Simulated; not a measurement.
Polymorphs of In2WSe3

Level of theory: DFT PBE, scalar-relativistic, plane waves, PAW. All cells share a 420 eV cutoff and Γ-centred k meshes spaced at most about 0.3 Å⁻¹ (about 0.25 or finer for metals, 2π included). Spin is collinear in cells that carry moments; the others ran without spin or lost their moments.

Energies over the elements count from the elements' standard structures at the same level, with no fitted energy shifts.

Temperature and zero-point effects are left out. The comparison covers the computed candidates alone. Weakly bound directions are ill-defined at this level, which has no dispersion term (P-6m2, P-3m1, P4/mmm), and this can change margins and order among such cells. Spin–orbit coupling, which can matter for W, is left out. Kohn–Sham gaps at this level usually fall short of measured ones. The reference form of Se is held partly by dispersion forces, which this level lacks. Another magnetic order may lie lower.

Invented guesses were relaxed alike, and ends that match in structure, energy and magnetic state were merged. ΔE counts from the first row. Coordination counts Se atoms around In and W (those within 1.25 times the shortest such distance or 1.15 times the sum of covalent radii, 1.27 where that leaves under three; a plus sign parts nearer from farther groups; the shortest distance is added where it exceeds 1.18 times the sum of covalent radii; a slash parts the counts of unlike sites). The ends were matched against large subsets of the Crystallography Open Database and the Materials Project, so a missing match doesn't prove that a structure is unreported.

```
#                         reached from  type and space group  atoms  Å³/atom          coordination  ΔE (meV/atom)  gap on mesh (eV)           moments  in databases
1  a cell proposed by chemical analogy       P-6m2 (No. 187)      6     27.1             In 3, W 6              0              0.00              none      no match
2  a cell proposed by chemical analogy    P6_3/mcm (No. 193)     12     26.3  In 6 from 3.2 Å, W 6            102              0.00  parallel, 0.9 μB      no match
3                Li3NdSb2 type (P-3m1)       P-3m1 (No. 164)      6     26.5             In 3, W 6            118              0.00              none      no match
4                    Fe2AsS3 type (Pm)            Pm (No. 6)      6     26.7       In 1+1/2+1, W 3            157              0.21              none      no match
5                          random cell      P4/mmm (No. 123)      6     45.1  In 2, W 4 from 3.9 Å           1610              0.00              none      no match
```

The lowest: Space group P-6m2 (No. 187), hexagonal, a = 3.480 Å, c = 15.471 Å. In has 3 Se at 2.88 Å; W is surrounded by 6 Se at 2.58 Å; Se on a site of symmetry 3m has 3 W at 2.58 Å; Se on a site of symmetry -6m2 has 6 In at 2.88 Å and 6 Se at 3.48 Å. Its energy over the elements is −0.28 eV/atom. A negative formation energy is needed for stability but isn't enough: competing phases decide. An observed structure of this formula, if there is one, may be missing.

```
In W Se
1.0
     3.48049    0.00000    0.00000
    -1.74024    3.01419    0.00000
     0.00000    0.00000   15.47133
In W Se
2 1 3
Direct
  0.66667 0.33333 0.63365
  0.66667 0.33333 0.36635
  0.00000 0.00000 0.00000
  0.33333 0.66667 0.89512
  0.33333 0.66667 0.10488
  0.00000 0.00000 0.50000
```

The second: Space group P6_3/mcm (No. 193), hexagonal, a = 7.646 Å, c = 6.232 Å. In is surrounded by 2 In at 3.12 Å and 6 Se at 3.22 Å; Se is surrounded by 2 W at 2.59 Å and 4 In at 3.22 Å; W is surrounded by 6 Se at 2.59 Å and 2 W at 3.12 Å. Counting Se atoms around In and W, the first has In 3, W 6 and the second has In 6 from 3.2 Å, W 6. Cells relaxed within their symmetry can be saddle points.

```xyz
12
Lattice="7.6464 0.0000 0.0000 -3.8232 6.6220 0.0000 0.0000 0.0000 6.2325" Properties=species:S:1:pos:R:3 pbc="T T T"
In    0.0000    4.4146    0.0000
In    0.0000    4.4146    3.1162
In    3.8232    2.2073    3.1162
In    3.8232    2.2073    0.0000
Se    5.5762    0.0000    4.6744
Se   -1.0351    1.7929    1.5581
Se    2.0702    0.0000    1.5581
Se    2.7881    4.8291    1.5581
Se    1.0351    1.7929    4.6744
Se   -2.7881    4.8291    4.6744
W     0.0000    0.0000    0.0000
W     0.0000    0.0000    3.1162
```

Some structure types and database cells were kept out of the candidates from the start, so a known form may be missing.
